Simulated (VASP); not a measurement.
# AlGaN2 (an interface model) in VASP: further runs

The runs below take AlGaN2 (an interface model) through relaxation of cell and atoms, electrostatic potential, with PBE.

Everything below comes from runs of VASP 6.6.1. Logs are shortened: lines on timing, memory, paths and dates and some standing lists are left out, and cuts for length are marked.

### Step 1. The structure

The cell holds a interface, 16 atoms: a = 3.138 Å, b = 4.437 Å, c = 12.555 Å, α = 90.00°, β = 90.00°, γ = 90.00°.

### Step 2. Relaxation of cell and atoms, PBE

Input file INCAR:

```
ALGO     = Fast           # electronic algorithm
EDIFF    = 1E-7           # SCF threshold, eV
EDIFFG   = -0.02          # ionic threshold
ENCUT    = 600            # plane-wave cutoff, eV
GGA      = PE             # functional
IBRION   = 2              # ionic algorithm
ISIF     = 3              # what is computed and relaxed
ISMEAR   = 0              # smearing method
KPAR     = 8            
LASPH    = True           # aspherical terms in the spheres
LATTICE_CONSTRAINTS= .FALSE. .FALSE. .TRUE.
LCHARG   = False          # write CHGCAR
LREAL    = False          # projectors in reciprocal space
LWAVE    = False          # write WAVECAR
NELM     = 60             # most SCF steps
NSW      = 60             # ionic steps
PREC     = Accurate       # precision mode
SIGMA    = 0.05           # smearing width, eV
```

Input file KPOINTS:

```
k-points
0
Gamma
  7 5 2
```

Input file POSCAR:

```
AlGaN2
1.0
    3.1377822191      0.0000000000      0.0000000000
    0.0000000000      4.4374941700      0.0000000000
    0.0000000000      0.0000000000     12.5551936599
Al N Ga
4 8 4
Direct
    0.0000000000      0.0000000000      0.0000000000
    0.5000000000      0.5000000000      0.1206938675
    0.0000000000      0.0000000000      0.2413877350
    0.5000000000      0.5000000000      0.3620816025
    0.0000000000      0.2500000000      0.1206938675
    0.5000000000      0.7500000000      0.0000000000
    0.0000000000      0.2500000000      0.3620816025
    0.5000000000      0.7500000000      0.2413877350
    0.0000000000      0.2500000000      0.6120816025
    0.5000000000      0.7500000000      0.4827754699
    0.0000000000      0.2500000000      0.8706938675
    0.5000000000      0.7500000000      0.7413877350
    0.0000000000      0.0000000000      0.4827754699
    0.5000000000      0.5000000000      0.6120816025
    0.0000000000      0.0000000000      0.7413877350
    0.5000000000      0.5000000000      0.8706938675
```

Potentials or basis: VASP PAW PBE potentials, release 64 (Al, N, Ga_d).

Run with:

```console
cat potpaw_PBE.64/Al/POTCAR potpaw_PBE.64/N/POTCAR potpaw_PBE.64/Ga_d/POTCAR > POTCAR
mpirun -np 8 vasp_std > vasp.out
```

OUTCAR:

```text
EDIFF = 1E-7
   EDIFFG = -0.02
   ENCUT = 600
   GGA = PE
   IBRION = 2
   ISIF = 3
   ISMEAR = 0
   LASPH = True
   LREAL = False
   NELM = 60
   NSW = 60
   PREC = Accurate

 ion  position               nearest neighbor table
   1  0.000  0.000  0.000-   5 1.88   6 1.92   6 1.92  11 1.97   3 3.03   2 3.11   2 3.11   2 3.11
                             2 3.11
   2  0.500  0.500  0.121-   6 1.88   8 1.88   5 1.92   5 1.92   4 3.03   3 3.11   1 3.11   3 3.11
                             1 3.11   3 3.11   1 3.11   1 3.11   3 3.11  16 3.14
   3  0.000  0.000  0.241-   7 1.88   5 1.88   8 1.92   8 1.92  13 3.03   1 3.03   4 3.11   4 3.11
                             4 3.11   4 3.11   2 3.11   2 3.11   2 3.11   2 3.11
   4  0.500  0.500  0.362-  10 1.88   8 1.88   7 1.92   7 1.92   2 3.03  13 3.11  13 3.11  13 3.11
                            13 3.11   3 3.11   3 3.11   3 3.11   3 3.11  14 3.14
   5  0.000  0.250  0.121-   1 1.88   3 1.88   2 1.92   2 1.92
   6  0.500  0.750  0.000-   2 1.88   1 1.92   1 1.92  16 1.97
   7  0.000  0.250  0.362-  13 1.88   3 1.88   4 1.92   4 1.92
   8  0.500  0.750  0.241-   4 1.88   2 1.88   3 1.92   3 1.92
   9  0.000  0.250  0.612-  14 1.92  14 1.92  15 1.97  13 1.97
  10  0.500  0.750  0.483-   4 1.88  13 1.92  13 1.92  14 1.97
  11  0.000  0.250  0.871-  16 1.92  16 1.92   1 1.97  15 1.97
  12  0.500  0.750  0.741-  15 1.92  15 1.92  16 1.97  14 1.97
  13  0.000  0.000  0.483-   7 1.88  10 1.92  10 1.92   9 1.97   3 3.03   4 3.11   4 3.11   4 3.11
                             4 3.11
  14  0.500  0.500  0.612-   9 1.92   9 1.92  12 1.97  10 1.97   4 3.14
  15  0.000  0.000  0.741-  12 1.92  12 1.92  11 1.97   9 1.97
  16  0.500  0.500  0.871-  11 1.92  11 1.92  12 1.97   6 1.97   2 3.14

  LATTYP: Found a simple orthorhombic cell.
 ALAT       =     3.1377822191
 B/A-ratio  =     1.4142135624
 C/A-ratio  =     4.0012954320

  Lattice vectors:

 A1 = (   3.1377822191,   0.0000000000,   0.0000000000)
 A2 = (   0.0000000000,   4.4374941700,   0.0000000000)
 A3 = (   0.0000000000,   0.0000000000,  12.5551936599)

Analysis of symmetry for initial positions (statically):
=====================================================================
 Subroutine PRICEL returns:
 Original cell was already a primitive cell.

 Routine SETGRP: Setting up the symmetry group for a
 simple orthorhombic supercell.

 Subroutine GETGRP returns: Found  2 space group operations
 (whereof  2 operations were pure point group operations)
 out of a pool of  8 trial point group operations.

The static configuration has the point symmetry C_1h.

Analysis of symmetry for dynamics (positions and initial velocities):
=====================================================================
 Subroutine PRICEL returns:
 Original cell was already a primitive cell.

 Routine SETGRP: Setting up the symmetry group for a
 simple orthorhombic supercell.

[... 143 lines left out ...]
   NUPDOWN=      -1.0000    fix difference up-down
   EMIN   =  10.00;   EMAX   =-10.00  energy-range for DOS
   EFERMI =   0.00;   METHOD = LEGACY
   ISMEAR =     0;   SIGMA  =   0.05  broadening in eV -4-tet -1-fermi 0-gaus
   EFERMI_NEDOS =   21; number of points for ismear=-14 and -15
   IALGO  =     68    algorithm
   IMIX   =      4    mixing-type and parameters
     AMIX     =   0.40;   BMIX     =  1.00
     AMIX_MAG =   1.60;   BMIX_MAG =  1.00
  volume/ion in A,a.u.               =      10.93        73.73
  Fermi-wavevector in a.u.,A,eV,Ry     =   1.376865  2.601897 25.793333  1.895756
  Thomas-Fermi vector in A             =   2.502070
   LORBIT       =      0    0 simple, 1 ext, 2 COOP (PROOUT), +10 PAW based schemes
   GGA     = PE    functional components
   LHFCALC =     F    Hartree Fock is set to
   AEXX    =    0.0000 exact exchange contribution
   IVDW    =     0    specifies the selected vdW correction
   LEPSILON=     F    determine dielectric tensor
   LRPA    =     F    only Hartree local field effects (RPA)
 conjugate gradient relaxation of ions
 non-spin polarized calculation
 RMM-DIIS sequential band-by-band and
 Gauss-broadening in eV      SIGMA  =   0.05
  energy-cutoff  :      600.00
  volume of cell :      174.82
 maximum number of plane-waves:      5871
 NGX is ok and might be reduce to    28
   NGX = 13   NGY = 17   NGZ = 51

--------------------------------------- Ionic step        1  -------------------------------------------

 number of electron     103.9999981 magnetization

 Free energy of the ion-electron system (eV)
  ---------------------------------------------------
  ext. energy  EPLUGINS =         0.00000000
  ---------------------------------------------------
  free energy    TOTEN  =      -107.69949881 eV

  energy without entropy =     -107.69949881  energy(sigma->0) =     -107.69949881

------------------------ aborting loop because EDIFF is reached ----------------------------------------

  FORCE on cell =-STRESS in cart. coord.  units (eV):
  Direction    XX          YY          ZZ          XY          YZ          ZX
  --------------------------------------------------------------------------------------
  -------------------------------------------------------------------------------------
  Total        5.3157442      5.4395215      5.7020278      0.0000000     -0.2523338      0.0000000
  in kB       48.7181340     49.8525379     52.2583754      0.0000000     -2.3126082      0.0000000
  external PRESSURE =      50.2763491 kB  Pullay stress =       0.0000000 kB
[... 131 lines left out ...]
  FREE ENERGIE OF THE ION-ELECTRON SYSTEM (eV)
  ---------------------------------------------------
  free  energy   TOTEN  =      -107.8592042735 eV

  energy  without entropy=     -107.8592042735  energy(sigma->0) =     -107.85920427

[... ionic steps 4 to 12 ...]

--------------------------------------- Ionic step       13  -------------------------------------------

 number of electron     103.9999984 magnetization

------------------------ aborting loop because EDIFF is reached ----------------------------------------
[... 95 lines left out ...]
--------------------------------------- Ionic step       15  -------------------------------------------

 number of electron     103.9999982 magnetization

 Free energy of the ion-electron system (eV)
  ---------------------------------------------------
  ext. energy  EPLUGINS =         0.00000000
  ---------------------------------------------------
  free energy    TOTEN  =      -107.89259748 eV

  energy without entropy =     -107.89259748  energy(sigma->0) =     -107.89259748

 E-fermi :   6.1413     XC(G=0): -11.2624

 val. band max:        5.8553728064   @ k =   0.0000   0.0000   0.5000
 cond. band min:       8.1948989896   @ k =   0.0000   0.0000   0.0000
 fundamental gap:      2.3395261832
 Fermi energy:         6.1412745222

 k-point     1 :       0.0000    0.0000    0.0000
  band No.  band energies     occupation
      1      -9.9537      2.00000
      2      -9.4779      2.00000
      3      -9.4314      2.00000
      4      -9.0172      2.00000
      5      -8.8839      2.00000
      6      -8.5716      2.00000
[... 1592 lines left out ...]
  FREE ENERGIE OF THE ION-ELECTRON SYSTEM (eV)
  ---------------------------------------------------
  free  energy   TOTEN  =      -107.8925974808 eV

  energy  without entropy=     -107.8925974808  energy(sigma->0) =     -107.89259748

 reached required accuracy - stopping structural energy minimisation
```

OSZICAR:

```text
N       E                     dE             d eps       ncg     rms          rms(c)
DAV:   1     0.138628638193E+04    0.13863E+04   -0.49074E+04  3356   0.278E+03
DAV:   2     0.230455212657E+03   -0.11558E+04   -0.11052E+04  3072   0.814E+02
DAV:   3    -0.927887122028E+02   -0.32324E+03   -0.31017E+03  3662   0.262E+02
[... 174 lines left out ...]
RMM:   3    -0.107892595290E+03   -0.14776E-04   -0.18191E-04  4547   0.702E-02    0.623E-03
RMM:   4    -0.107892597164E+03   -0.18736E-05   -0.25802E-05  4547   0.277E-02    0.405E-03
RMM:   5    -0.107892597302E+03   -0.13772E-06   -0.62771E-06  4379   0.128E-02    0.130E-03
RMM:   6    -0.107892597435E+03   -0.13356E-06   -0.17233E-06  3647   0.612E-03    0.994E-04
RMM:   7    -0.107892597481E+03   -0.45766E-07   -0.55304E-07  2556   0.393E-03
  15 F= -.10789260E+03 E0= -.10789260E+03  d E =-.158656E-03
```

CONTCAR:

```text
AlGaN2
   1.00000000000000
     3.1377822191000000    0.0000000000000000    0.0000000000000000
     0.0000000000000000    4.4374941699999999    0.0000000000000000
     0.0000000000000000    0.0000000000000000   12.7130323939765884
  Al              N               Ga
     4     8     4
Direct
     0.0000000000000000    0.0008266235871214    0.9962176209240751
     0.5000000000000000    0.5014002240134954    0.1182131270171871
     0.0000000000000000    0.0012695353322715    0.2395043261634497
     0.5000000000000000    0.5008007521040999    0.3615292843117137
     0.0000000000000000    0.2540422772486117    0.1175856626730630
     0.5000000000000000    0.7579976839607045    0.9980678250812637
[... 8 lines left out ...]
     0.0000000000000000    0.0009834652830067    0.7433635456052073
     0.5000000000000000    0.5009165290540155    0.8712902727754811

  0.00000000E+00  0.00000000E+00  0.00000000E+00
  0.00000000E+00  0.00000000E+00  0.00000000E+00
  0.00000000E+00  0.00000000E+00  0.00000000E+00
  0.00000000E+00  0.00000000E+00  0.00000000E+00
  0.00000000E+00  0.00000000E+00  0.00000000E+00
  0.00000000E+00  0.00000000E+00  0.00000000E+00
[... 8 lines left out ...]
  0.00000000E+00  0.00000000E+00  0.00000000E+00
  0.00000000E+00  0.00000000E+00  0.00000000E+00
```

Run time: 15 min. Hardware: 8 MPI ranks of AMD EPYC 7R13 (Zen 3), shared host; peak memory 0.53 GiB.

Results:

```
Free energy                            : -107.8926 eV
Relaxed volume                         : 11.06 Å³/atom
Relaxed cell                           : a = 3.138 Å, b = 4.437 Å, c = 12.713 Å, α = 90.00°, β = 90.00°, γ = 90.00°
Space group after relaxing (to 0.05 Å) : Pmn2_1 (No. 31)
Energy gained by relaxing              : 12.1 meV/atom
Ionic steps                            : 15
Pressure after relaxing                : 2.2 GPa
Largest force after relaxing           : 0.017 eV/Å
Band gap on the k mesh                 : 2.34 eV, direct
```

Forces on the atoms (eV/Å):
```
Al   0.000  0.001  0.005
Al   0.000  0.005  0.006
Al   0.000  0.014 -0.008
Al   0.000 -0.003 -0.006
N    0.000  0.008  0.000
N    0.000 -0.008 -0.001
N    0.000  0.001  0.015
N    0.000 -0.001  0.003
N    0.000 -0.014 -0.010
N    0.000  0.004  0.005
N    0.000 -0.002 -0.003
N    0.000 -0.008  0.001
Ga   0.000  0.000 -0.001
Ga   0.000  0.004 -0.007
Ga   0.000 -0.009 -0.002
Ga   0.000  0.006  0.003
```

Stress tensor (GPa, compression positive):
```
3.85 0.00 0.00
0.00 2.60 0.01
0.00 0.01 0.02
```

Step by step:
| step | energy change (eV) | largest force (eV/Å) | pressure (GPa) | volume (Å³) |
| --- | --- | --- | --- | --- |
| 1 | 0.0000 | 1.4036 | 5.03 | 174.82 |
| 2 | -0.1349 | 0.7140 | 1.41 | 177.82 |
| 3 | -0.1597 | 0.3980 | 2.33 | 176.94 |
| 4 | -0.1789 | 0.2193 | 2.08 | 177.07 |
| 5 | -0.1792 | 0.2039 | 2.10 | 177.06 |
| 6 | -0.1860 | 0.1246 | 2.10 | 177.06 |
| 7 | -0.1871 | 0.1445 | 2.11 | 177.06 |
| 8 | -0.1917 | 0.0747 | 1.97 | 177.19 |
| 9 | -0.1920 | 0.0611 | 1.92 | 177.24 |
| 10 | -0.1928 | 0.0255 | 2.15 | 177.02 |
| 11 | -0.1928 | 0.0238 | 2.14 | 177.03 |
| 12 | -0.1929 | 0.0200 | 2.16 | 177.01 |
| 13 | -0.1929 | 0.0334 | 2.19 | 176.99 |
| 14 | -0.1930 | 0.0226 | 2.18 | 177.00 |
| 15 | -0.1931 | 0.0172 | 2.16 | 177.01 |

Final structure:
```cif
data_structure
_symmetry_space_group_name_H-M 'P 1'
_symmetry_Int_Tables_number 1
_cell_length_a 3.1378
_cell_length_b 4.4375
_cell_length_c 12.7130
_cell_angle_alpha 90.000
_cell_angle_beta 90.000
_cell_angle_gamma 90.000
_cell_volume 177.01
loop_
_atom_site_label
_atom_site_type_symbol
_atom_site_fract_x
_atom_site_fract_y
_atom_site_fract_z
_atom_site_occupancy
Al1 Al 0.00000 0.00083 0.99622 1
Al2 Al 0.50000 0.50140 0.11821 1
Al3 Al 0.00000 0.00127 0.23950 1
Al4 Al 0.50000 0.50080 0.36153 1
N1 N 0.00000 0.25404 0.11759 1
N2 N 0.50000 0.75800 0.99807 1
N3 N 0.00000 0.25783 0.35962 1
N4 N 0.50000 0.75408 0.24013 1
N5 N 0.00000 0.24366 0.61507 1
N6 N 0.50000 0.74027 0.48489 1
N7 N 0.00000 0.24045 0.87290 1
N8 N 0.50000 0.74368 0.74279 1
Ga1 Ga 0.00000 0.00094 0.48649 1
Ga2 Ga 0.50000 0.50085 0.61453 1
Ga3 Ga 0.00000 0.00098 0.74336 1
Ga4 Ga 0.50000 0.50092 0.87129 1
```

### Step 3. Electrostatic potential, PBE

This run uses another cell than the first one, of 11.06 Å³/atom, 1.013 times its volume.

Input file INCAR:

```
  ALGO = Fast
  EDIFF = 1E-7
  ENCUT = 520
  GGA = PE
  ISIF = 2
  ISMEAR = 0
  KPAR = 8
  LASPH = True
  LCHARG = True
  LREAL = False
  LVHAR = True
  LWAVE = False
  NELM = 60
  PREC = Accurate
  SIGMA = 0.05
```

KPOINTS is that of step 2.

Input file POSCAR:

```
AlGaN2                                  
1.0
    3.1377822191      0.0000000000      0.0000000000
    0.0000000000      4.4374941700      0.0000000000
    0.0000000000      0.0000000000     12.7130323940
  Al              N               Ga            
     4     8     4
Direct
     0.0000000000000000    0.0008266235871214    0.9962176209240751
     0.5000000000000000    0.5014002240134954    0.1182131270171871
     0.0000000000000000    0.0012695353322715    0.2395043261634497
     0.5000000000000000    0.5008007521040999    0.3615292843117137
     0.0000000000000000    0.2540422772486117    0.1175856626730630
     0.5000000000000000    0.7579976839607045    0.9980678250812637
     0.0000000000000000    0.2578327946806093    0.3596162849077379
     0.5000000000000000    0.7540758287807806    0.2401344998782970
     0.0000000000000000    0.2436640010418160    0.6150715139668493
     0.5000000000000000    0.7402674504213062    0.4848947483185020
     0.0000000000000000    0.2404502819781819    0.8729033603413304
     0.5000000000000000    0.7436836437024608    0.7427946890637868
     0.0000000000000000    0.0009412996543377    0.4864908303444077
     0.5000000000000000    0.5008476091571810    0.6145261684276589
     0.0000000000000000    0.0009834652830067    0.7433635456052073
     0.5000000000000000    0.5009165290540155    0.8712902727754811
```

Potentials or basis: VASP PAW PBE potentials, release 64 (Al, N, Ga_d).

Run with:

```console
cat potpaw_PBE.64/Al/POTCAR potpaw_PBE.64/N/POTCAR potpaw_PBE.64/Ga_d/POTCAR > POTCAR
mpirun -np 8 vasp_std > vasp.out
```

It took 96 s on 8 MPI ranks of AMD EPYC 7R13 (Zen 3), shared host; peak memory 0.42 GiB.

Results (log left out):

```yaml
Free_energy: -107.8836 eV
Pressure: 2.3 GPa
Largest_force: 0.018 eV/Å
Band_gap_on_the_k_mesh: 2.34 eV, direct
```

Forces on the atoms (eV/Å):
```
Al   0.000  0.002  0.005
Al   0.000  0.005  0.006
Al   0.000  0.015 -0.008
Al   0.000 -0.003 -0.006
N    0.000  0.008  0.000
N    0.000 -0.007 -0.001
N    0.000  0.001  0.015
N    0.000  0.000  0.003
N    0.000 -0.014 -0.010
N    0.000  0.004  0.005
N    0.000 -0.002 -0.003
N    0.000 -0.008  0.001
Ga   0.000  0.000 -0.001
Ga   0.000  0.004 -0.007
Ga   0.000 -0.010 -0.003
Ga   0.000  0.006  0.003
```

Stress tensor (GPa, compression positive):
```
3.99 0.00 0.00
0.00 2.73 0.01
0.00 0.01 0.14
```

Levels at points of the mesh, in eV from the valence-band top:
```csv
k point,band 48,band 49,band 50,band 51,band 52,band 53,band 54,band 55,band 56,band 57
"(0.00, 0.00, 0.00)",-0.78,-0.39,-0.38,-0.28,0.00,2.34,2.88,4.43,4.67,4.75
"(0.00, 0.00, 0.50)",-0.82,-0.82,-0.41,-0.34,0.00,2.87,3.33,3.51,3.78,5.72
```

### Step 4. Electrostatic potential, PBE

Input file INCAR:

```
  ALGO = Normal
  EDIFF = 1E-6
  ENCUT = 520
  GGA = PE
  ISIF = 2
  ISMEAR = 0
  KPAR = 8
  LASPH = True
  LCHARG = True
  LREAL = False
  LVHAR = True
  LWAVE = False
  NELM = 100
  PREC = Accurate
  SIGMA = 0.05
```

KPOINTS is that of step 3.

Input file POSCAR:

```
AlGaN2
1.0
    3.1377822191      0.0000000000      0.0000000000
    0.0000000000      4.4374941700      0.0000000000
    0.0000000000      0.0000000000     12.5551936599
Al N Ga
4 8 4
Direct
    0.0000000000      0.0000000000      0.0000000000
    0.5000000000      0.5000000000      0.1206938675
    0.0000000000      0.0000000000      0.2413877350
    0.5000000000      0.5000000000      0.3620816025
    0.0000000000      0.2500000000      0.1206938675
    0.5000000000      0.7500000000      0.0000000000
    0.0000000000      0.2500000000      0.3620816025
    0.5000000000      0.7500000000      0.2413877350
    0.0000000000      0.2500000000      0.6120816025
    0.5000000000      0.7500000000      0.4827754699
    0.0000000000      0.2500000000      0.8706938675
    0.5000000000      0.7500000000      0.7413877350
    0.0000000000      0.0000000000      0.4827754699
    0.5000000000      0.5000000000      0.6120816025
    0.0000000000      0.0000000000      0.7413877350
    0.5000000000      0.5000000000      0.8706938675
```

Run with:

```console
cat potpaw_PBE.64/Al/POTCAR potpaw_PBE.64/N/POTCAR potpaw_PBE.64/Ga_d/POTCAR > POTCAR
mpirun -np 8 vasp_std > vasp.out
```

Run time: 71 s. Hardware: 8 MPI ranks of AMD EPYC 7R13 (Zen 3), shared host; peak memory 0.41 GiB.

It converged, with:

* Free energy: -107.6875 eV
* Pressure: 5.1 GPa
* Largest force: 1.404 eV/Å
* Band gap on the k mesh: 2.44 eV, direct

Forces on the atoms (eV/Å):
```
Al   0.000 -0.094 -0.977
Al   0.000 -0.296 -0.212
Al   0.000 -0.345 -0.001
Al   0.000 -0.308  0.189
N    0.000  0.336 -0.100
N    0.000  0.658 -0.071
N    0.000  1.098 -0.875
N    0.000  0.319  0.020
N    0.000 -0.364  0.091
N    0.000 -0.649  0.150
N    0.000 -0.906  0.689
N    0.000 -0.332 -0.006
Ga   0.000 -0.098  1.118
Ga   0.000  0.315  0.160
Ga   0.000  0.358 -0.007
Ga   0.000  0.308 -0.168
```

Stress tensor (GPa, compression positive):
```
 4.99  0.00  0.00
 0.00  5.11 -0.23
 0.00 -0.23  5.35
```

Levels at points of the mesh, in eV from the valence-band top:
```
           k point  band 50  band 51  band 52  band 53  band 54  band 55
(0.00, 0.00, 0.00)    -0.31    -0.23     0.00     2.44     2.81     4.52
(0.00, 0.00, 0.50)    -0.44    -0.26     0.00     2.99     3.17     3.54
```

### Step 5. The runs side by side

```csv
task,cell,cutoff (eV),gap on the mesh (eV),pressure (GPa),largest force (eV/Å)
relaxation of cell and atoms,relaxed,600,2.34,2.2,0.02
electrostatic potential,"Pm, 11.06 Å³/atom",520,2.34,2.3,0.02
electrostatic potential,"Pm, 10.93 Å³/atom",520,2.44,5.1,1.40
```

Alike in all rows: level PBE; potentials or basis VASP PAW PBE potentials, release 64 (Al, N, Ga_d); no spin polarisation; k mesh 7 × 5 × 2; smearing gaussian 0.05 eV.

Total energies depend on the potentials used, so only differences within one code and one set of settings carry meaning.
